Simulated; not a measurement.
input.yaml

```yaml
crystal:
  lattice:
    - [2.5910085714, 0.0, 0.0]
    - [-1.2955042857, 2.2438792443, 0.0]
    - [0.0, 0.0, 8.3199232734]
  atoms:
    - { symbol: Ru, position: [0.0, 0.0, 1.0] }
    - { symbol: Ru, position: [0.0, 0.0, 0.5] }
    - { symbol: Ru, position: [0.3333333333, 0.6666666667, 0.25] }
    - { symbol: Ru, position: [0.6666666667, 0.3333333333, 0.75] }
hamiltonian:
  xc: lda
  pseudopotentials:
    kind: paw
    paw:
      Ru: "pseudopotentials/Ru.paw"
basis:
  ecutwfc: 420
  fft_grid_basis: typed
kpoints:
  mp_grid: { grid: [15, 15, 4], shift: [0, 0, 0] }
magnetization:
  spin_polarized: false
scf:
  occupations: { method: fermi_dirac, width: 0.1 }
  lower_state_search: "off"
output:
  stress: true
  write_density: true
  write_potential: true
  elf: true
  volumetric_format: npy
```

Output

```
Warning: the record states the generating functional pbe (its physics header spells it `PBE`), which answers neither for hamiltonian.xc's functional nor for the lda family's — results may be inconsistent (PPs are generated against a specific XC)
Engine: dft, aarch64-unknown-linux-gnu
Pseudopotentials: kind: paw
Pseudopotential: Ru, paw, valence charge 16, recommended cutoff 420 eV (normal) 
Functional definition: SPW92
  exchange = slater_x
  correlation = pw_c
Crystal: 4 atoms, lattice volume = 48.371 Å³
Basis set: ecut = 420 eV, 957 PW (Γ)
Bands: 39, of which v1, the nominal top of the filled ones, is band 32 counted from 1 (31 counted from 0)
Symmetry: 24 space group operations
Space group: P63/mmc (ITA 194), of the structure as read, at distance tolerance 3.6e-5 Å
k-points: 81 of 900
Non-local potential: Ru, projectors of the file, l = 0: 3, l = 1: 2, l = 2: 2, l = 3: 1
PAW form: soft (Blöchl's): semilocal exchange-correlation on the pseudo side does not see the compensation charge
PAW frozen core: Ru, regenerated for the run's functional, and the local potential with it (the file was generated under x = pbe(κ = 0.804, μ = 0.2195149727645171), c = pbe(β = 0.06672455060314922))
PAW one-centre angular grid: Ru, 590 points (default); XC on 64 Gauss nodes
Initial density: superposition of atomic densities (neutral atoms: chi_scale 0, normalization atom), corrected by the library's trained network
Initial wavefunctions: pseudopotential atomic-orbital guess
Functional: x = slater, c = lda
SCF iter   1: F=—  HF=-23032.476811 eV  |F-HF|=—  |Δ(HF+E_count)|=         —  Δρ=1.26e-2  dr2=4.49e-2  ethr=1.77e-3  ⟨swp⟩=5.9  Hψ=12307  notcnv=0
SCF iter   2: F=—  HF=-23032.469376 eV  |F-HF|=—  |Δ(HF+E_count)|=   7.44e-3  Δρ=6.27e-3  dr2=9.92e-3  ethr=7.02e-5  ⟨swp⟩=1.9  Hψ=4610  notcnv=0
SCF iter   3: F=—  HF=-23032.468066 eV  |F-HF|=—  |Δ(HF+E_count)|=   1.31e-3  Δρ=8.15e-4  dr2=1.13e-4  ethr=1.55e-5  ⟨swp⟩=2.0  Hψ=4587  notcnv=0
SCF iter   4: F=—  HF=-23032.468080 eV  |F-HF|=—  |Δ(HF+E_count)|=   1.41e-5  Δρ=1.05e-4  dr2=4.87e-6  ethr=1.77e-7  ⟨swp⟩=2.4  Hψ=5527  notcnv=0
SCF iter   5: F=—  HF=-23032.468077 eV  |F-HF|=—  |Δ(HF+E_count)|=   2.64e-6  Δρ=3.24e-5  dr2=5.05e-7  ethr=7.62e-9  ⟨swp⟩=2.0  Hψ=4854  notcnv=0
SCF iter   6: F=-23032.468077 eV  HF=-23032.468077 eV  |F-HF|=4.66e-8  |Δ(HF+E_count)|=   2.61e-8  Δρ=9.07e-6  dr2=6.10e-8  ethr=1.56e-10  ⟨swp⟩=8.1  Hψ=20194  notcnv=0
SCF 1 converged in 6 iterations: F = -23032.468077 eV  dr2 = 6.10e-8
SCF converged after 6 iterations
Free energy (F): -23032.468077 eV
Harris-Foulkes:  -23032.468077 eV  (|F-HF|=4.66e-8)
Internal energy: -23032.353610 eV  (E = F + TS)
E sigma→0 (E₀):  -23032.410844 eV
Entropy (-TS):   -0.114467 eV (-28.617 meV/atom)
Fermi energy:    26.719995 eV
--- Per-component energies (eV) ---
  E_band       = -25.396799
  E_kinetic    = 2080.252338
  E_local      = -4568.159282  (includes V_loc(G=0)·N_el)
  E_nonlocal   = 1396.794469
  E_hartree    = 1466.817454
  E_xc         = -766.469298
  E_vxc        = -966.536235  (∫ρ·V_xc dr)
  E_paw        = -13367.216753  (= ΣΔE_a)
  E_vpaw       = -901.383250  (= ΣTr[D̂ρ^β])
  E_aug_tail   = -0.000927  (compensation charges beyond the density's cutoff)
  E_ewald      = -9276.658351
  E_core_change = 2.286740  (= ΣΔE_core)
  E_smearing   = -0.114467  (= −TS)
  E_closure    = -0.000000  (closes the sum)
  Σ components = -23032.468077   (vs F -23032.468077, Δ=0.00e0)
--- Stress (GPa, compression-positive) ---
       35.467148       0.000000       0.000000
        0.000000      35.467148      -0.000000
        0.000000      -0.000000      38.494077
  P = ⅓ Tr σ = 36.4761 GPa (364.761 kbar)
--- Band table (eV; the first three rows and the last of 81) ---
  k-point 0: bands = ["-46.5095", "-46.3745", "-46.3287", "-46.1897", "-17.2739", "-16.5142", "-16.4493", "-15.9104", "-15.9104", "-15.8132", "-15.8132", "-15.7809", "-15.7809", "-15.6818", "-15.6818", "-15.6410", "18.0219", "19.5784", "19.9556", "19.9629", "23.3596", "23.3596", "23.4015", "23.4015", "23.5267", "23.5433", "23.7269", "24.0379", "24.0379", "24.1640", "24.1640", "25.7436", "25.7436", "26.5998", "26.5998", "27.4389", "27.4389", "28.0248", "28.6002"]
  k-point 1: bands = ["-46.4979", "-46.4160", "-46.2866", "-46.2019", "-17.2152", "-16.7915", "-16.1649", "-15.9020", "-15.9020", "-15.8431", "-15.8431", "-15.7507", "-15.7507", "-15.7069", "-15.6905", "-15.6905", "18.2152", "19.4565", "19.6452", "20.0040", "23.2044", "23.4249", "23.4249", "23.4764", "23.4764", "23.6203", "23.9197", "23.9197", "24.0353", "24.0353", "24.6049", "25.9125", "25.9125", "26.5192", "26.5192", "27.4353", "27.6094", "27.6094", "28.4361"]
  k-point 2: bands = ["-46.4648", "-46.4648", "-46.2364", "-46.2364", "-17.0468", "-17.0468", "-15.8925", "-15.8925", "-15.8782", "-15.8782", "-15.8782", "-15.8782", "-15.7150", "-15.7150", "-15.7150", "-15.7150", "18.7505", "18.7505", "19.8201", "19.8201", "23.3707", "23.3707", "23.5649", "23.5649", "23.5649", "23.5649", "23.8145", "23.8145", "23.8145", "23.8145", "26.0791", "26.0791", "26.2514", "26.2514", "26.2514", "26.2514", "28.0299", "28.0299", "28.0299"]
  k-point 80: bands = ["-46.1654", "-46.1654", "-46.1191", "-46.1191", "-16.8901", "-16.8901", "-16.8138", "-16.8138", "-16.6165", "-16.6165", "-16.5191", "-16.5191", "-16.0835", "-16.0835", "-16.0265", "-16.0265", "20.5339", "20.5339", "21.5117", "21.5117", "22.0007", "22.0007", "22.1510", "22.1510", "23.4789", "23.4789", "23.5245", "23.5245", "25.3714", "25.3714", "26.3572", "26.3572", "28.1027", "28.1027", "28.5060", "28.5060", "35.3701", "35.3701", "35.4579"]
```

The run behind this (4 atoms in its input) took 3.8 s (wall time) on 2 threads (processor not recorded). The program was a development build.
